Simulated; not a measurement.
An input:

```yaml
crystal:
  lattice:
    - [0.0, 2.5675215496, 2.5675215496]
    - [2.5675215496, 0.0, 2.5675215496]
    - [2.5675215496, 2.5675215496, 0.0]
  atoms:
    - { symbol: Mn, position: [0.125, 0.125, 0.125], spin: 2.088, spin_axis: [0, 0, 1] }
    - { symbol: Mn, position: [0.875, 0.875, 0.875], spin: -2.088, spin_axis: [0, 0, 1] }
hamiltonian:
  xc: pbe
  pseudopotentials:
    kind: paw_fr
    paw:
      Mn: "pseudopotentials/Mn.paw"
basis:
  ecutwfc: 420
  fft_grid_basis: typed
kpoints:
  mp_grid: { grid: [11, 11, 11], shift: [0, 0, 0] }
magnetization:
  noncollinear: true
  spin_orbit: true
scf:
  occupations: { method: fermi_dirac, width: 0.05 }
```

Terminal output

```
Engine: dft, x86_64-unknown-linux-gnu
Pseudopotentials: kind: paw_fr
Pseudopotential: Mn, paw_fr, valence charge 15, recommended cutoff 420 eV (normal) 
Functional definition: PBE
  parameter kappa = 0.804
  parameter beta = 0.06672455060314922
  exchange = pbe_x(kappa = kappa, mu = beta*pi^2/3)
  correlation = pbe_c(beta = beta)
Crystal: 2 atoms, lattice volume = 33.851 Å³
Basis set: ecut = 420 eV, 645 PW (Γ)
Bands: 38, of which v1, the nominal top of the filled ones, is band 30 counted from 1 (29 counted from 0)
Symmetry: 8 space group operations + 8 with time reversal
Magnetic group: BNS 141.556 (UNI 1216), of the structure as read, at distance tolerance 3.2e-5 Å
k-points: 201 of 1331
Projection manifold: j_resolved (fully-relativistic pseudo-atomic orbitals)
Non-local potential: Mn, projectors of the file, l = 0: 3, l = 1: 4, l = 2: 6, l = 3: 2
PAW form: soft (Blöchl's): semilocal exchange-correlation on the pseudo side does not see the compensation charge
PAW one-centre angular grid: Mn, 590 points (default); XC on 64 Gauss nodes
Initial density: superposition of atomic densities (chi_scale 0.1, normalization cell)
Starting moments: Σ|m| = 4.176 μB on 2 of 2 sites
Initial wavefunctions: pseudopotential atomic-orbital guess
Functional: x = pbe(κ = 0.804, μ = 0.2195149727645171), c = pbe(β = 0.06672455060314922)
iter 1 solved again at ethr=2.22e-3 eV; its pass at ethr=3.10e-3 eV (dr2=6.65e-1 eV) is discarded
SCF iter   1: F=—  HF=-7795.360485 eV  |F-HF|=—  |Δ(HF+E_count)|=         —  Δρ=4.64e-2  dr2=6.52e-1  dr2_m=4.88e-2  ethr=2.22e-3  |M|=4.62e-17 ∫|m|=3.93e0 μB  |m|>n=0.0e0 m-floor=0.0e0 τ_xc=0.0e0 mc-row=0.0e0  β_m=1.00  ⟨swp⟩=1.0  Hψ=46506  notcnv=0
spin=Noncollinear: Kerker preconditioning applied to the charge; magnetization (m_x, m_y, m_z) channels mix plain (no charge-response kernel on spin).
SCF iter   2: F=—  HF=-7795.444846 eV  |F-HF|=—  |Δ(HF+E_count)|=   8.44e-2  Δρ=3.63e-2  dr2=4.05e-1  dr2_m=1.76e-2  ethr=2.17e-3  |M|=6.47e-16 ∫|m|=4.14e0 μB  |m|>n=0.0e0 m-floor=0.0e0 τ_xc=1.3e-3 mc-row=0.0e0  β_m=1.00  ⟨swp⟩=2.0  Hψ=8886  notcnv=0
SCF iter   3: F=—  HF=-7795.337181 eV  |F-HF|=—  |Δ(HF+E_count)|=   1.08e-1  Δρ=9.09e-3  dr2=1.60e-2  dr2_m=6.42e-3  ethr=1.35e-3  |M|=2.62e-16 ∫|m|=4.27e0 μB  |m|>n=0.0e0 m-floor=0.0e0 τ_xc=1.7e-3 mc-row=0.0e0  β_m=1.00  ⟨swp⟩=2.0  Hψ=12064  notcnv=0
SCF iter   4: F=—  HF=-7795.344071 eV  |F-HF|=—  |Δ(HF+E_count)|=   6.89e-3  Δρ=6.63e-3  dr2=4.54e-3  dr2_m=3.41e-3  ethr=5.35e-5  |M|=9.24e-17 ∫|m|=4.35e0 μB  |m|>n=0.0e0 m-floor=0.0e0 τ_xc=1.9e-3 mc-row=0.0e0  β_m=1.00  ⟨swp⟩=2.0  Hψ=12738  notcnv=0
SCF iter   5: F=—  HF=-7795.355616 eV  |F-HF|=—  |Δ(HF+E_count)|=   1.15e-2  Δρ=4.13e-3  dr2=1.89e-3  dr2_m=1.32e-3  ethr=1.51e-5  |M|=3.54e-16 ∫|m|=4.39e0 μB  |m|>n=0.0e0 m-floor=0.0e0 τ_xc=1.9e-3 mc-row=0.0e0  β_m=1.00  ⟨swp⟩=2.0  Hψ=11779  notcnv=0
SCF iter   6: F=—  HF=-7795.365997 eV  |F-HF|=—  |Δ(HF+E_count)|=   1.04e-2  Δρ=3.15e-3  dr2=2.04e-4  dr2_m=7.69e-4  ethr=6.31e-6  |M|=3.08e-16 ∫|m|=4.43e0 μB  |m|>n=0.0e0 m-floor=0.0e0 τ_xc=1.8e-3 mc-row=0.0e0  β_m=0.30  ⟨swp⟩=2.0  Hψ=15362  notcnv=0  defer=10
Mixer restart at iter 6: flushing history
spin-set hold released at iteration 6 (site moments contracting): the magnetisation degrees of freedom join the quasi-Newton model from the next iteration; the mixer history was flushed
SCF iter   7: F=—  HF=-7795.373263 eV  |F-HF|=—  |Δ(HF+E_count)|=   7.27e-3  Δρ=4.27e-3  dr2=6.96e-5  dr2_m=1.41e-3  ethr=6.79e-7  |M|=1.39e-15 ∫|m|=4.45e0 μB  |m|>n=0.0e0 m-floor=0.0e0 τ_xc=1.7e-3 mc-row=0.0e0  β_m=0.56  ⟨swp⟩=2.0  Hψ=13722  notcnv=0  defer=10
SCF iter   8: F=—  HF=-7795.382221 eV  |F-HF|=—  |Δ(HF+E_count)|=   8.96e-3  Δρ=5.06e-3  dr2=8.48e-6  dr2_m=1.98e-3  ethr=2.32e-7  |M|=1.23e-16 ∫|m|=4.54e0 μB  |m|>n=0.0e0 m-floor=0.0e0 τ_xc=1.6e-3 mc-row=0.0e0  β_m=0.82  ⟨swp⟩=2.6  Hψ=15762  notcnv=0  defer=10
SCF iter   9: F=—  HF=-7795.383409 eV  |F-HF|=—  |Δ(HF+E_count)|=   1.19e-3  Δρ=9.85e-4  dr2=7.58e-5  dr2_m=7.53e-5  ethr=2.83e-8  |M|=6.31e-16 ∫|m|=4.64e0 μB  |m|>n=0.0e0 m-floor=0.0e0 τ_xc=1.7e-3 mc-row=0.0e0  β_m=0.78  ⟨swp⟩=3.0  Hψ=18020  notcnv=0  defer=11
SCF iter  10: F=—  HF=-7795.383435 eV  |F-HF|=—  |Δ(HF+E_count)|=   2.63e-5  Δρ=8.80e-4  dr2=1.91e-4  dr2_m=9.64e-6  ethr=2.83e-8  |M|=1.28e-15 ∫|m|=4.66e0 μB  |m|>n=0.0e0 m-floor=0.0e0 τ_xc=1.7e-3 mc-row=0.0e0  β_m=0.63  ⟨swp⟩=3.0  Hψ=17795  notcnv=0  defer=31
SCF iter  11: F=—  HF=-7795.383405 eV  |F-HF|=—  |Δ(HF+E_count)|=   2.98e-5  Δρ=3.93e-4  dr2=4.30e-5  dr2_m=1.82e-6  ethr=2.83e-8  |M|=4.16e-16 ∫|m|=4.65e0 μB  |m|>n=0.0e0 m-floor=0.0e0 τ_xc=1.7e-3 mc-row=0.0e0  β_m=0.81  ⟨swp⟩=2.1  Hψ=13400  notcnv=0  defer=31
SCF iter  12: F=—  HF=-7795.383398 eV  |F-HF|=—  |Δ(HF+E_count)|=   7.79e-6  Δρ=3.46e-5  dr2=6.83e-7  dr2_m=7.61e-8  ethr=2.83e-8  |M|=2.31e-16 ∫|m|=4.66e0 μB  |m|>n=0.0e0 m-floor=0.0e0 τ_xc=1.7e-3 mc-row=0.0e0  β_m=0.91  ⟨swp⟩=2.0  Hψ=13138  notcnv=0  defer=31
SCF iter  13: F=—  HF=-7795.383398 eV  |F-HF|=—  |Δ(HF+E_count)|=   1.53e-7  Δρ=2.18e-5  dr2=1.78e-7  dr2_m=3.72e-9  ethr=2.28e-9  |M|=7.24e-16 ∫|m|=4.66e0 μB  |m|>n=0.0e0 m-floor=0.0e0 τ_xc=1.7e-3 mc-row=0.0e0  β_m=0.95  ⟨swp⟩=2.0  Hψ=10263  notcnv=0  defer=31
SCF iter  14: F=-7795.383398 eV  HF=-7795.383398 eV  |F-HF|=3.36e-9  |Δ(HF+E_count)|=   1.43e-8  Δρ=4.18e-6  dr2=6.66e-9  dr2_m=3.02e-10  ethr=3.33e-10  |M|=5.85e-16 ∫|m|=4.66e0 μB  |m|>n=0.0e0 m-floor=0.0e0 τ_xc=1.7e-3 mc-row=0.0e0  ⟨swp⟩=2.2  Hψ=14571  notcnv=0
SCF 1 converged in 14 iterations: F = -7795.383398 eV  dr2 = 6.66e-9
SCF converged after 14 iterations
Magnetization: |M| = 0.0000 μB,  M = (+0.0000, +0.0000, +0.0000) μB
Absolute magnetization: 4.6552 μB (∫|m|, with the PAW one-centre terms)
  site 0: m = (+0.0000, +0.0000, +2.0833) μB, |m| = 2.0833 μB  (R = 0.92 Å)
  site 1: m = (-0.0000, -0.0000, -2.0833) μB, |m| = 2.0833 μB  (R = 0.92 Å)
Free energy (F): -7795.383398 eV
Harris-Foulkes:  -7795.383398 eV  (|F-HF|=3.36e-9)
Internal energy: -7795.378453 eV  (E = F + TS)
E sigma→0 (E₀):  -7795.380926 eV
Entropy (-TS):   -0.004944 eV (-2.472 meV/atom)
Fermi energy:    11.836953 eV
--- Per-component energies (eV) ---
  E_band       = -570.447267
  E_kinetic    = 611.384072
  E_local      = -4554.098270  (includes V_loc(G=0)·N_el)
  E_nonlocal   = 486.213647
  E_hartree    = 1888.008576
  E_xc         = -226.314008
  E_vxc        = -289.567855  (∫ρ·V_xc dr)
  E_paw        = -2601.809163  (= ΣΔE_a)
  E_vpaw       = -600.402426  (= ΣTr[D̂ρ^β])
  E_aug_tail   = -0.000018  (compensation charges beyond the density's cutoff)
  E_ewald      = -3398.763289
  E_smearing   = -0.004944  (= −TS)
  E_closure    = 0.000000  (closes the sum)
  Σ components = -7795.383398   (vs F -7795.383398, Δ=0.00e0)
```

Launched by

```sh
dft run input.yaml --threads 1 --pin off --max-ram 3584MiB --backend cpu --events-out ev --progress --plain --runs-dir out
```

On 1 thread of Intel(R) Xeon(R) Platinum 8259CL CPU @ 2.50GHz (Skylake/Cascade Lake) (shared host) this took about 120 s of wall time and 120 s of CPU time.
